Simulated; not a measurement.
## Cl started on a Se site in rocksalt MgSe, 64 atoms, charge 0

These are results of an electronic-structure code, DFT, PBEsol, PAW, plane waves, not measurements.

Command:

```sh
dft run in.yaml --threads 8 --pin off --max-ram 118750MiB --runs-dir r --events-out ev --progress --plain --backend cuda --devices 0,
```

The input less its lattice and atoms (starting moments on atoms near the defect: 1 μB in all):

```yaml
crystal:
  symmetry: { detect: false }
kpoints:
  mp_grid: { grid: [1, 1, 1], shift: [0.25, 0.25, 0.25] }
hamiltonian:
  xc: pbesol
magnetization:
  spin_polarized: true
scf:
  occupations: { method: fermi_dirac, width: 0.01 }
relax:
  f_tol: 0.03
  max_steps: 80
  escape_saddle: false
  adjacent_minimum: "off"
output:
  forces: true
  eigenvalues: true
  populations: true
```

Start:

```xyz
64
Lattice="10.8995 0.0000 0.0000 0.0000 10.8995 0.0000 0.0000 0.0000 10.8995" Properties=species:S:1:pos:R:3 pbc="T T T"
Se    2.7057    0.0078   10.8781
Se    2.7050    0.0300    5.4254
Se    2.7338    5.4206    0.0211
Se    8.1986    0.0012   10.8941
Se    8.2107    0.0128    5.4346
Se    8.1836    5.4549    0.0084
Se    8.1802    5.4215    5.4509
Se   10.8825    2.7237   10.8833
Se    0.0072    2.7176    5.4175
Se    0.0070    8.1850    0.0336
Se    0.0102    8.1837    5.4355
Se    5.4249    2.7443   10.8815
Se    5.4654    2.7306    5.4637
Se    5.4462    8.1993    0.0008
Se    5.4419    8.1704    5.4433
Se   10.8893    0.0018    2.7508
Se    0.0104    0.0086    8.1328
Se    0.0030    5.4473    2.7244
Se    0.0039    5.4610    8.1818
Se    5.4460    0.0034    2.7125
Se    5.4434    0.0203    8.1826
Se    5.4708    5.4698    2.7229
Se    5.4212    5.4422    8.1337
Se    2.6995    2.7191    2.6674
Se    2.7292    2.7280    8.1639
Se    2.7323    8.1752    2.6858
Se    2.7345    8.1760    8.2320
Se    8.2279    2.7116    2.7395
Se    8.1937    2.7243    8.1582
Se    8.2017    8.1698    2.7165
Se    8.1699    8.1422    8.1751
Cl    2.7246    5.4492    5.4779
Mg   10.8865    0.0321    0.0088
Mg   10.8844    0.0008    5.4666
Mg   10.8756    5.4348   10.8824
Mg   10.8970    5.4439    5.4769
Mg    5.4348   10.8886    0.0233
Mg    5.4343    0.0422    5.4330
Mg    5.4720    5.4997   10.8688
Mg    5.4850    5.4287    5.4622
Mg    2.7099    2.7018    0.0222
Mg    2.7594    2.7327    5.4304
Mg    2.7115    8.1678   10.8797
Mg    2.7295    8.1522    5.4415
Mg    8.1558    2.7469    0.0022
Mg    8.1658    2.7578    5.4671
Mg    8.1523    8.1387   10.8930
Mg    8.1650    8.1997    5.4523
Mg    2.6988   10.8821    2.7135
Mg    2.7317   10.8865    8.1506
Mg    2.7132    5.4520    2.6877
Mg    2.6897    5.4584    8.1704
Mg    8.1619    0.0414    2.7373
Mg    8.1793   10.8960    8.1583
Mg    8.1788    5.4087    2.7366
Mg    8.1988    5.4385    8.1771
Mg   10.8920    2.7039    2.7219
Mg    0.0523    2.7479    8.1803
Mg   10.8879    8.1487    2.7439
Mg    0.0129    8.1490    8.1966
Mg    5.4834    2.7139    2.7410
Mg    5.4523    2.7052    8.1718
Mg    5.4319    8.1888    2.6998
Mg    5.4519    8.2022    8.1846
```

Steps:

```csv
step,energy less the first (eV),largest force component (eV/Å)
start,0.000,0.647
1,-0.270,0.333
2,-0.429,0.034
3,-0.430,0.002
```

A structure on the way, about -0.27 eV from the start:

```xyz
64
Lattice="10.8995 0.0000 0.0000 0.0000 10.8995 0.0000 0.0000 0.0000 10.8995" Properties=species:S:1:pos:R:3 pbc="T T T"
Se    2.7259    0.0149    0.0119
Se    2.7402   10.8620    5.4623
Se    2.7253    5.4629   10.8393
Se    8.1731   10.8991   10.8953
Se    8.1533    0.0018    5.4601
Se    8.1714    5.4479   10.8846
Se    8.1813    5.4702    5.4406
Se    0.0191    2.7367    0.0011
Se    0.0486    2.7960    5.4665
Se    0.0048    8.1720   10.8714
Se    0.0583    8.1157    5.4425
Se    5.4900    2.7150   10.8967
Se    5.3975    2.7642    5.4210
Se    5.4565    8.1528    0.0013
Se    5.3998    8.1469    5.4584
Se    0.0241   10.8973    2.7260
Se    0.0035   10.8829    8.1727
Se    0.0368    5.4520    2.7607
Se    0.0596    5.4543    8.1209
Se    5.4596   10.8947    2.7233
Se    5.4521    0.0003    8.1536
Se    5.3897    5.4243    2.7921
Se    5.4173    5.4584    8.1431
Se    2.7302    2.7664    2.7969
Se    2.7133    2.7747    8.1433
Se    2.7222    8.1263    2.7570
Se    2.7381    8.1345    8.1133
Se    8.1564    2.7391    2.7130
Se    8.1738    2.7542    8.1618
Se    8.1495    8.1763    2.7399
Se    8.1860    8.1828    8.1631
Cl    2.7049    5.4504    5.4556
Mg   10.8812    0.0034    0.0044
Mg   10.8992    0.0090    5.4653
Mg    0.0156    5.4589   10.8934
Mg   10.7843    5.4476    5.4292
Mg    5.4631   10.8930   10.8973
Mg    5.4257    0.0034    5.4418
Mg    5.4291    5.4289    0.0062
Mg    5.5705    5.4701    5.4704
Mg    2.7620    2.7465    0.0514
Mg    2.7072    2.6010    5.4667
Mg    2.7059    8.1638   10.8659
Mg    2.7341    8.2703    5.4320
Mg    8.1818    2.7070   10.8786
Mg    8.1773    2.7669    5.4575
Mg    8.1848    8.1837    0.0096
Mg    8.1636    8.1817    5.4411
Mg    2.7196   10.8877    2.7527
Mg    2.7203   10.8989    8.1687
Mg    2.7114    5.4440    2.5503
Mg    2.7484    5.4448    8.2519
Mg    8.1903    0.0060    2.7193
Mg    8.1848    0.0231    8.1917
Mg    8.1558    5.4636    2.7377
Mg    8.1850    5.4624    8.1459
Mg   10.8907    2.7124    2.7460
Mg    0.0056    2.6983    8.1878
Mg   10.8598    8.1742    2.7012
Mg    0.0042    8.1899    8.1783
Mg    5.4454    2.7105    2.6873
Mg    5.4543    2.7188    8.1897
Mg    5.4476    8.1598    2.7307
Mg    5.4709    8.1862    8.1718
```

End:

```xyz
64
Lattice="10.8995 0.0000 0.0000 0.0000 10.8995 0.0000 0.0000 0.0000 10.8995" Properties=species:S:1:pos:R:3 pbc="T T T"
Se    2.7258    0.0009   10.8968
Se    2.7257    0.0010    5.4469
Se    2.7256    5.4505   10.8958
Se    8.1754    0.0009   10.8966
Se    8.1754    0.0012    5.4469
Se    8.1755    5.4506   10.8965
Se    8.1759    5.4510    5.4468
Se    0.0074    2.7320   10.8971
Se    0.0319    2.7567    5.4471
Se    0.0079    8.1683   10.8970
Se    0.0312    8.1452    5.4471
Se    5.4438    2.7327   10.8973
Se    5.4203    2.7561    5.4474
Se    5.4443    8.1689   10.8973
Se    5.4196    8.1445    5.4478
Se    0.0071    0.0007    2.7287
Se    0.0078    0.0009    8.1651
Se    0.0317    5.4502    2.7531
Se    0.0313    5.4507    8.1416
Se    5.4434    0.0008    2.7295
Se    5.4443    0.0010    8.1658
Se    5.4200    5.4506    2.7529
Se    5.4201    5.4511    8.1414
Se    2.7252    2.7567    2.7531
Se    2.7259    2.7562    8.1416
Se    2.7256    8.1450    2.7523
Se    2.7262    8.1449    8.1409
Se    8.1751    2.7323    2.7283
Se    8.1755    2.7331    8.1647
Se    8.1753    8.1685    2.7289
Se    8.1757    8.1696    8.1654
Cl    2.7254    5.4509    5.4477
Mg   10.8958    0.0005   10.8967
Mg   10.8950    0.0001    5.4469
Mg   10.8951    5.4501   10.8956
Mg   10.8134    5.4500    5.4464
Mg    5.4552    0.0010   10.8973
Mg    5.4561    0.0018    5.4477
Mg    5.4561    5.4508   10.8977
Mg    5.5387    5.4514    5.4480
Mg    2.7256    2.7203   10.8958
Mg    2.7250    2.6384    5.4465
Mg    2.7261    8.1808   10.8970
Mg    2.7265    8.2630    5.4473
Mg    8.1755    2.7213   10.8964
Mg    8.1748    2.7206    5.4465
Mg    8.1757    8.1801   10.8967
Mg    8.1765    8.1812    5.4471
Mg    2.7251    0.0001    2.7166
Mg    2.7261    0.0016    8.1771
Mg    2.7249    5.4501    2.6336
Mg    2.7266    5.4511    8.2579
Mg    8.1750    0.0008    2.7174
Mg    8.1756    0.0014    8.1763
Mg    8.1746    5.4503    2.7164
Mg    8.1767    5.4514    8.1770
Mg   10.8962    2.7217    2.7187
Mg   10.8963    2.7218    8.1764
Mg   10.8960    8.1794    2.7184
Mg   10.8964    8.1797    8.1763
Mg    5.4545    2.7215    2.7185
Mg    5.4548    2.7219    8.1766
Mg    5.4546    8.1796    2.7186
Mg    5.4546    8.1795    8.1764
```

The calculation finished and met its thresholds.

Time: 9.4 s of wall time on one NVIDIA GB300 with 8 processor threads, on a host shared with other runs; peak host memory 2.3 GiB.

How much energy did the relaxation gain, and which atom moved most?

0.43 eV in 3 steps, from a start with small random displacements; atom 44 (Mg) moved 0.11 Å, the median atom 0.04 Å (drift of the whole cell removed).

The moment started at 1 μB and ended at 1.0 μB; no other spin state is shown. The one k point has no symmetry partners, which can distort the end along one axis.
